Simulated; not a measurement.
Relaxed sheet of MgI2 (a trial structure of the 1T type), cell area A = 14.788 Å²:

```yaml
crystal:
  lattice:
    - [4.13235, 0.00000, 0.00000]
    - [-2.06617, 3.57872, 0.00000]
    - [0.00000, 0.00000, 32.00000]
  periodic: [true, true, false]
  atoms:
    - { symbol: Mg, position: [0.00000, 0.00000, 0.50000] }
    - { symbol: I, position: [0.33333, 0.66667, 0.55256] }
    - { symbol: I, position: [0.66667, 0.33333, 0.44744] }
```

Computed with DFT PBE+D3(BJ), scalar-relativistic, plane waves, PAW. Cutoff 420 eV; k points 6×6×1 on the computed 3-atom cell (Γ-centred); Gaussian smearing, width 0.02 eV; no spin polarisation. No periodic images along c.

Under biaxial strain, atoms relaxed, stress positive in compression; ΔE is the free energy at this smearing, of which the stress is the derivative:

```
strain (%)  σxx (N/m)  σyy (N/m)  ΔE (meV/cell) thickness (Å)
        -2      0.908      0.908          16.14          3.421
        +2     -0.748     -0.748          14.34          3.308
```

Q: Which in-plane elastic constants follow from the stresses?

A: With εxx = εyy = ε the tension along x is (C11 + C12)ε. The central difference gives C11 + C12 = (0.908 − (-0.748))/0.04 = 41.4 N/m and C22 + C12 = 41.4 N/m. The layer modulus for a change of area, (C11 + C22 + 2C12)/4, is 20.7 N/m.

Q: Do the energies agree?

A: The second difference [ΔE(−ε) + ΔE(+ε)]/(A·ε²) = (16.14 + 14.34) meV/(14.788 Å² × 0.0004) × 16.02 N/m per eV/Å² = 82.5 N/m should equal C11 + C22 + 2C12 = 82.8 N/m; they differ by 0.3 %, so the two routes agree. The stress in compression and in tension differ in size because of the third-order constants.

Q: The unstrained thickness between the outer atoms is 3.364 Å. How does it respond?

A: d ln t/dε = (3.308 − 3.421)/(3.364 × 0.04) = -0.84: the sheet thins as it is stretched, as its bonds turn towards the plane.

Q: The gap on the k mesh is 3.567 eV at −2 %, 3.640 eV unstrained and 3.691 eV at +2 %. What is its slope?

A: On the stretched side 25 meV a percent, on the compressed side 36 meV a percent.

Wall times with 3 atoms in the input, where recorded: PBE+D3(BJ) cell relaxation, 9.1 s; PBE+D3(BJ) relaxation (5 runs), 15 to 20 s each. They ran on one thread (processor not recorded). The times give a sense of scale, and aren't a controlled comparison. The program was a development build.
